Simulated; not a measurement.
Computed with an electronic-structure code, DFT PBE, scalar-relativistic, plane waves, PAW. Several structures of Al2GaSb3 were relaxed, and the powder pattern of one of them was computed from 10° to 70° in 2θ (λ = 1.5406 Å; lines under 1 % are left out).

Cu Kα1 powder pattern (kinematic, no thermal factors).
```csv
2θ (°),relative intensity
13.87,45
16.67,74
17.93,2
21.26,100
21.75,40
24.58,37
27.14,16
27.95,2
29.11,72
32.72,79
33.42,13
33.71,49
33.73,9
36.33,23
36.61,9
37.56,3
40.20,38
40.21,4
42.47,16
42.48,35
43.30,20
44.34,1
45.12,43
45.93,9
46.71,7
48.20,9
50.39,17
50.41,23
50.42,15
51.55,4
53.66,3
55.03,4
55.28,14
55.29,32
55.75,3
55.97,19
56.38,2
57.77,9
58.64,4
59.66,14
59.92,8
60.30,2
60.35,2
60.57,1
62.27,6
63.09,1
66.76,3
67.18,9
67.21,5
68.58,11
68.94,3
69.54,2
69.77,3
69.80,2
```

Question: Which structure gives it?
A.

```cif
data_structure
_symmetry_space_group_name_H-M 'P-4m2'
_symmetry_Int_Tables_number 115
_cell_length_a 4.1190
_cell_length_b 4.1190
_cell_length_c 8.2791
_cell_angle_alpha 90.000
_cell_angle_beta 90.000
_cell_angle_gamma 90.000
_cell_volume 140.47
loop_
_atom_site_label
_atom_site_type_symbol
_atom_site_symmetry_multiplicity
_atom_site_Wyckoff_symbol
_atom_site_fract_x
_atom_site_fract_y
_atom_site_fract_z
_atom_site_occupancy
Al1 Al 2 g 0.00000 0.50000 0.70052 1
Ga1 Ga 1 a 0.00000 0.00000 0.00000 1
Sb1 Sb 1 b 0.50000 0.50000 0.00000 1
Sb2 Sb 2 g 0.00000 0.50000 0.34893 1
```

B.

```cif
data_structure
_symmetry_space_group_name_H-M 'Cmmm'
_symmetry_Int_Tables_number 65
_cell_length_a 8.3507
_cell_length_b 9.8847
_cell_length_c 5.3139
_cell_angle_alpha 90.000
_cell_angle_beta 90.000
_cell_angle_gamma 90.000
_cell_volume 438.63
loop_
_atom_site_label
_atom_site_type_symbol
_atom_site_symmetry_multiplicity
_atom_site_Wyckoff_symbol
_atom_site_fract_x
_atom_site_fract_y
_atom_site_fract_z
_atom_site_occupancy
Al1 Al 4 h 0.19848 0.00000 0.50000 1
Ga1 Ga 2 c 0.50000 0.00000 0.50000 1
Sb1 Sb 4 j 0.50000 0.70854 0.50000 1
Sb2 Sb 2 b 0.50000 0.00000 0.00000 1
```

C.

```cif
data_structure
_symmetry_space_group_name_H-M 'P3m1'
_symmetry_Int_Tables_number 156
_cell_length_a 4.1914
_cell_length_b 4.1914
_cell_length_c 9.6943
_cell_angle_alpha 90.000
_cell_angle_beta 90.000
_cell_angle_gamma 120.000
_cell_volume 147.49
loop_
_atom_site_label
_atom_site_type_symbol
_atom_site_symmetry_multiplicity
_atom_site_Wyckoff_symbol
_atom_site_fract_x
_atom_site_fract_y
_atom_site_fract_z
_atom_site_occupancy
Al1 Al 1 b 0.33333 0.66667 0.73591 1
Al2 Al 1 b 0.33333 0.66667 0.41260 1
Ga1 Ga 1 a 0.00000 0.00000 0.27519 1
Sb1 Sb 1 c 0.66667 0.33333 0.57357 1
Sb2 Sb 1 c 0.66667 0.33333 0.10334 1
Sb3 Sb 1 a 0.00000 0.00000 0.89938 1
```

D.

```cif
data_structure
_symmetry_space_group_name_H-M 'P6/mmm'
_symmetry_Int_Tables_number 191
_cell_length_a 6.9214
_cell_length_b 6.9214
_cell_length_c 4.0899
_cell_angle_alpha 90.000
_cell_angle_beta 90.000
_cell_angle_gamma 120.000
_cell_volume 169.68
loop_
_atom_site_label
_atom_site_type_symbol
_atom_site_symmetry_multiplicity
_atom_site_Wyckoff_symbol
_atom_site_fract_x
_atom_site_fract_y
_atom_site_fract_z
_atom_site_occupancy
Al1 Al 2 c 0.66667 0.33333 0.00000 1
Ga1 Ga 1 a 0.00000 0.00000 0.00000 1
Sb1 Sb 3 g 0.50000 0.00000 0.50000 1
```

Answer: B. Its strongest line, at 2θ = 21.26°, has d = λ/(2 sin θ) = 4.175 Å and is the (2 0 0) reflection of the conventional Cmmm cell with a = 8.351 Å, b = 9.885 Å, c = 5.314 Å. The others have their strongest lines at 32.6° (A); 30.7° (C); 29.8° (D).

The cells needn't be stable.
